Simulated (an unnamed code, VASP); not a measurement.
**Cross-check of MgO between VASP and the unnamed code**

Wanted: the spread between two codes on one cell, functional and k mesh. The cell is taken from a series of runs on this material, whose earlier steps may have relaxed, scaled, displaced or heated it; both programs get it as it stands.

Calculated with the unnamed code; plane waves, with VASP 6.6.1 beside it; HSE06.

**1. Set-up**

Symmetry: R-3m, No. 166, trigonal system. The conventional cell has a = 3.070 Å, b = 3.070 Å, c = 7.223 Å, α = 90.00°, β = 90.00°, γ = 120.00°. Nearest to Mg lie 6 O at 2.14 Å. Nearest to O lie 6 Mg at 2.14 Å. Farther neighbours and most contacts between anions are not listed.

**2. VASP: single point, HSE06**

A single point takes one fixed geometry, so differences don't come from the geometry; what else differs is listed under the comparison.

Lines of VASP's logs that name or quote its potential files are left out.

The run reads the wave functions of an earlier VASP run, which isn't shown here.

Input file INCAR:

```
SYSTEM = MgO
PREC = Accurate
ENCUT = 520
EDIFF = 1E-06
NELM = 100
ISMEAR = -1
SIGMA = 0.02
LREAL = .FALSE.
ALGO = Normal
LHFCALC = .TRUE.
AEXX = 0.25
GGA = PE
HFSCREEN = 0.208
LASPH = .TRUE.
NBANDS = 18
PRECFOCK = Fast
LORBIT = 11
LWAVE = .FALSE.
LCHARG = .FALSE.
KPAR = 8
ISIF = 2
```

Input file POSCAR:

```
MgO
1.0
    3.0699541400      0.0000000000      0.0000000000
   -1.5349770700      2.6586582737      0.0000000000
    0.0000000000      0.0000000000      7.2231268291
Mg O
3 3
Direct
    0.0000000000      0.0000000000      0.0000000000
    0.3333333333      0.6666666667      0.3333333333
    0.6666666667      0.3333333333      0.6666666667
    0.0000000000      0.0000000000      0.5000000000
    0.3333333333      0.6666666667      0.8333333333
    0.6666666667      0.3333333333      0.1666666667
```

Input file KPOINTS:

```
Automatic mesh
0
Gamma
7 7 3
0 0 0
```

PAW data sets: Mg and O (PBE family, release 64).

Started as:

```bash
mpirun -np 8 vasp_std
```

Numbers of over 12 decimals in the logs are rounded to 6 here.

The log of the run:

```text
[banner, memory and clock lines left out]
running    8 mpi-ranks, on    1 nodes
 distrk:  each k-point on    1 cores,    8 groups
 distr:  one band on    1 cores,    1 groups

 POSCAR found type information on POSCAR MgO
 POSCAR found :  2 types and       6 ions
|                                                                             |
|           W    W    AA    RRRRR   N    N  II  N    N   GGGG   !!!           |
|           W    W   A  A   R    R  NN   N  II  NN   N  G    G  !!!           |
|           W    W  A    A  R    R  N N  N  II  N N  N  G       !!!           |
|           W WW W  AAAAAA  RRRRR   N  N N  II  N  N N  G  GGG   !            |
|           WW  WW  A    A  R   R   N   NN  II  N   NN  G    G                |
|           W    W  A    A  R    R  N    N  II  N    N   GGGG   !!!           |
|                                                                             |
|     For optimal performance we recommend to set                             |
|       NCORE = 2 up to number-of-cores-per-socket                            |
|     NCORE specifies how many cores store one orbital (NPAR=cpu/NCORE).      |
|     This setting can greatly improve the performance of VASP for DFT.       |
|     The default, NCORE=1 might be grossly inefficient on modern             |
|     multi-core architectures or massively parallel machines. Do your        |
|     Unfortunately you need to use the default for GW and RPA                |
|     calculations (for HF NCORE is supported but not extensively tested      |
|     yet).                                                                   |
|                                                                             |

 LDA part: xc-table for (Slater+PW92), standard interpolation
 found WAVECAR, reading the header
 POSCAR, INCAR and KPOINTS ok, starting setup
 FFT: planning ... GRIDC
 FFT: planning ... GRID_SOFT
 FFT: planning ... GRID
 reading WAVECAR
 the WAVECAR file was read successfully
 initial charge from wavefunction
 entering main loop
       N       E                     dE             d eps       ncg     rms          rms(c)
DAV:   1    -0.424739120492E+02   -0.42474E+02   -0.65140E-01   720   0.674E+00    0.526E-01
DAV:   2    -0.424793618492E+02   -0.54498E-02   -0.15825E-02   914   0.861E-01    0.345E-01
DAV:   3    -0.424774987519E+02    0.18631E-02   -0.15984E-03   964   0.272E-01    0.222E-01
DAV:   4    -0.424770611123E+02    0.43764E-03   -0.26861E-04   930   0.127E-01    0.141E-01
DAV:   5    -0.424768896904E+02    0.17142E-03   -0.57036E-05   908   0.852E-02    0.803E-02
DAV:   6    -0.424768333730E+02    0.56317E-04   -0.26949E-05   856   0.589E-02    0.448E-02
DAV:   7    -0.424768148306E+02    0.18542E-04   -0.69572E-06   904   0.297E-02    0.261E-02
DAV:   8    -0.424768085463E+02    0.62844E-05   -0.26393E-06   726   0.171E-02    0.157E-02
DAV:   9    -0.424768065152E+02    0.20311E-05   -0.11061E-06   442   0.115E-02    0.945E-03
DAV:  10    -0.424768058915E+02    0.62375E-06   -0.37955E-07   470   0.714E-03
   1 F= -.42476806E+02 E0= -.42476806E+02  d E =-.123244E-12
```

Parts of OUTCAR (step 2):

```text
ion  position               nearest neighbor table
   1  0.000  0.000  0.000-   5 2.14   6 2.14   6 2.14   5 2.14   6 2.14   5 2.14   2 2.99   3 2.99
                             2 2.99   3 2.99   3 2.99   2 2.99
   2  0.333  0.667  0.333-   6 2.14   6 2.14   4 2.14   6 2.14   4 2.14   4 2.14   1 2.99   1 2.99
                             1 2.99   3 2.99   3 2.99   3 2.99
   3  0.667  0.333  0.667-   5 2.14   5 2.14   4 2.14   5 2.14   4 2.14   4 2.14   1 2.99   1 2.99
                             1 2.99   2 2.99   2 2.99   2 2.99
   4  0.000  0.000  0.500-   2 2.14   3 2.14   3 2.14   2 2.14   3 2.14   2 2.14
   5  0.333  0.667  0.833-   3 2.14   3 2.14   1 2.14   3 2.14   1 2.14   1 2.14
   6  0.667  0.333  0.167-   2 2.14   2 2.14   1 2.14   2 2.14   1 2.14   1 2.14

  LATTYP: Found a hexagonal cell.
 ALAT       =     3.0699541400
 C/A-ratio  =     2.3528451891

 Subroutine GETGRP returns: Found 12 space group operations
 (whereof 12 operations were pure point group operations)

The static configuration has the point symmetry D_3d.

 Found     20 irreducible k-points:

   k-points           NKPTS =     20   k-points in BZ     NKDIM =    147   number of bands    NBANDS=     18

   dimension x,y,z NGX =    24 NGY =   24 NGZ =   54
   dimension x,y,z NGXF=    48 NGYF=   48 NGZF=  108

   ENCUT  =  520.0 eV  38.22 Ry    6.18 a.u.   5.71  5.71 13.43*2*pi/ulx,y,z

   NELECT =      24.0000    total number of electrons

 k-points in reciprocal lattice and weights: Automatic mesh
   0.00000000  0.00000000  0.00000000       0.007
   0.14285714 -0.00000000  0.00000000       0.041
   0.28571429 -0.00000000  0.00000000       0.041
   0.42857143 -0.00000000  0.00000000       0.041
   0.14285714  0.14285714  0.00000000       0.041
   0.28571429  0.14285714  0.00000000       0.082
   0.42857143  0.14285714  0.00000000       0.041
   0.28571429  0.28571429  0.00000000       0.041
   0.00000000  0.00000000  0.33333333       0.014
[...]
0.42857143  0.14285714  0.33333333       0.082
   0.28571429  0.28571429  0.33333333       0.082

  exchange ACFDT corr.  =         0.00000000  see jH, gK, PRB 81, 115126

 average (electrostatic) potential at core
       1 -31.3614       2 -31.3614       3 -31.3614       4 -63.7901       5 -63.7901
       6 -63.7901

 E-fermi :   2.2756

 k-point     1 :       0.0000    0.0000    0.0000
  band No.  band energies     occupation
    ...
      8       0.9511      2.00000
      9       0.9511      2.00000
     10       1.5125      2.00000
     11       1.5125      2.00000
     12       1.7802      2.00000
     13       7.4874      0.00000
     14      10.4793      0.00000
     15      10.4793      0.00000
     16      15.8803      0.00000
     17      15.8803      0.00000
    ...

 k-point     2 :       0.1429   -0.0000    0.0000
  band No.  band energies     occupation
    ...
      8       0.6018      2.00000
      9       0.6905      2.00000
     10       0.9620      2.00000
     11       1.3561      2.00000
     12       1.6347      2.00000
     13       8.5561      0.00000
     14      11.2695      0.00000
     15      11.3291      0.00000
     16      15.2802      0.00000
     17      15.4682      0.00000
    ...

 k-point     3 :       0.2857   -0.0000    0.0000
  band No.  band energies     occupation
    ...
      8       0.2017      2.00000
      9       0.3281      2.00000
     10       0.7983      2.00000
     11       1.0184      2.00000
     12       1.2166      2.00000
     13      10.3903      0.00000
     14      12.4203      0.00000
     15      12.6783      0.00000
     16      13.9446      0.00000
     17      14.9315      0.00000
    ...

  Total       -4.6751859     -4.6751859     -0.5908496      0.0000000     -0.0000000      0.0000000
  in kB     -127.0544316   -127.0544316    -16.0571279      0.0000000     -0.0000000      0.0000000
  external PRESSURE =     -90.0553304 kB  Pullay stress =       0.0000000 kB

  energy-cutoff  :      520.00
  volume of cell :       58.95
      direct lattice vectors                 reciprocal lattice vectors
     3.069954140  0.000000000  0.000000000     0.325737765  0.188064786  0.000000000
    -1.534977070  2.658658274  0.000000000     0.000000000  0.376129573  0.000000000
     0.000000000  0.000000000  7.223126829     0.000000000  0.000000000  0.138444198

 POSITION                                       TOTAL-FORCE (eV/Angst)
 -----------------------------------------------------------------------------------
      0.00000      0.00000      0.00000        -0.000000     -0.000000     -0.000000
     -0.00000      1.77244      2.40771        -0.000000      0.000000     -0.000000
      1.53498      0.88622      4.81542        -0.000000      0.000000     -0.000000
      0.00000      0.00000      3.61156         0.000000     -0.000000     -0.000000
     -0.00000      1.77244      6.01927         0.000000     -0.000000      0.000000
      1.53498      0.88622      1.20385         0.000000     -0.000000     -0.000000
 -----------------------------------------------------------------------------------
    total drift:                               -0.000020      0.000004     -0.000018

  FREE ENERGIE OF THE ION-ELECTRON SYSTEM (eV)
  ---------------------------------------------------
  free  energy   TOTEN  =       -42.4768058915 eV

  energy  without entropy=      -42.4768058915  energy(sigma->0) =      -42.47680589

 total charge
# of ion       s       p       d       tot
------------------------------------------
    1        0.137   0.162   0.068   0.367
    2        0.137   0.162   0.068   0.367
    3        0.137   0.162   0.068   0.367
    4        1.545   3.556   0.000   5.101
    5        1.545   3.556   0.000   5.101
    6        1.545   3.556   0.000   5.101
--------------------------------------------------
tot          5.046  11.154   0.205  16.405

[... 3 further parts left out ...]
```

The run ends at a pressure of -9.01 GPa.

(Continued in part 2 of 2.)

[Lines on the potential files, build, host, timing and source positions are cut from VASP's logs without a mark.]

[Logs are printed without paths, hosts, clocks, repeated set-up lines and the standing remarks that a program may print on its own settings, such as how far it seeks lower states.]

[Hosts, paths, dates, database ids (printed as entryN), source tags and the programs' standing remarks are cut or masked in the printed files.]

[VASP runs that did not converge can be left out without a line of their own.]
